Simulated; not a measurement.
Level of theory: DFT PBE, scalar-relativistic, plane waves, PAW. Settings: cutoff 420 eV, Γ-centred meshes spaced at most about 0.3 Å⁻¹, and about 0.25 Å⁻¹ or finer for metals (2π included), Gaussian smearing. No spin polarisation.

Each guess is relaxed in cell and atoms at zero pressure, on a coarse mesh first where it starts far from rest and then on a converged one. The steps can't lower the symmetry of the start, but it can rise. Energies are static (0 K, no zero-point motion).

Two unrelaxed guesses for Be₄Os:

A.

```yaml
crystal:
  lattice:
    - [2.24663, -4.13967, 0.00000]
    - [2.24663, 4.13967, 0.00000]
    - [0.00000, 0.00000, 4.54394]
  atoms:
    - { symbol: Be, position: [0.46654, 0.20454, 0.83274] }
    - { symbol: Be, position: [0.53346, 0.79546, 0.83274] }
    - { symbol: Be, position: [0.96654, 0.70454, 0.66726] }
    - { symbol: Be, position: [0.79546, 0.53346, 0.16726] }
    - { symbol: Be, position: [0.70454, 0.96654, 0.33274] }
    - { symbol: Be, position: [0.20454, 0.46654, 0.16726] }
    - { symbol: Be, position: [0.29546, 0.03346, 0.33274] }
    - { symbol: Be, position: [0.03346, 0.29546, 0.66726] }
    - { symbol: Os, position: [0.00000, 0.00000, 0.00000] }
    - { symbol: Os, position: [0.50000, 0.50000, 0.50000] }
```

B.

```yaml
crystal:
  lattice:
    - [-2.25768, 2.25768, 2.38834]
    - [2.25768, -2.25768, 2.38834]
    - [2.25768, 2.25768, -2.38834]
  atoms:
    - { symbol: Be, position: [0.16680, 0.16680, 0.33359] }
    - { symbol: Be, position: [0.83320, 0.83320, 0.66641] }
    - { symbol: Be, position: [0.16680, 0.83320, 0.00000] }
    - { symbol: Be, position: [0.83320, 0.16680, 0.00000] }
    - { symbol: Os, position: [0.50000, 0.50000, 0.00000] }
```

Question: Where do they end, and which end is lower?

Answer: A ends lower, by 127 meV/atom. A: Ccce at 8.5 Å³/atom → I4/mmm at 9.3 Å³/atom; B: I4/mmm at 9.7 Å³/atom → I4/mmm at 11.5 Å³/atom. Counting all near atoms (those within 1.25 times the shortest distance at each site; a plus sign parts nearer from farther groups), the end of A has Be 9, Os 8+8 and the end of B has Be 2+5, Os 12. End of A. Conventional cell: a = 5.022 Å, c = 3.678 Å. Around Be lie 1 Be at 1.99 Å, 2 Be at 2.15 Å, 4 Be at 2.31 Å, 2 Os at 2.38 Å and 2 Os at 2.70 Å; Os is surrounded by 8 Be at 2.38 Å and 8 Be at 2.70 Å. End of B. Conventional cell: a = 5.655 Å, c = 3.588 Å. Be has 2 Be at 1.99 Å, 2 Be at 2.23 Å and 3 Os at 2.39–2.42 Å; around Os lie 12 Be at 2.39–2.42 Å.

Cells without such a test can be saddle points. Shaken at random and relaxed again, the end of A falls into a cell with Be and Os ordered on fcc sites, space group I4/m (No. 87), 163 meV/atom lower and the lowest form computed, so it is a saddle point or a shallow minimum. These runs have no spin–orbit coupling, which can matter for Os. Some candidate types were left out of the draw beforehand, so a known form may be missing.
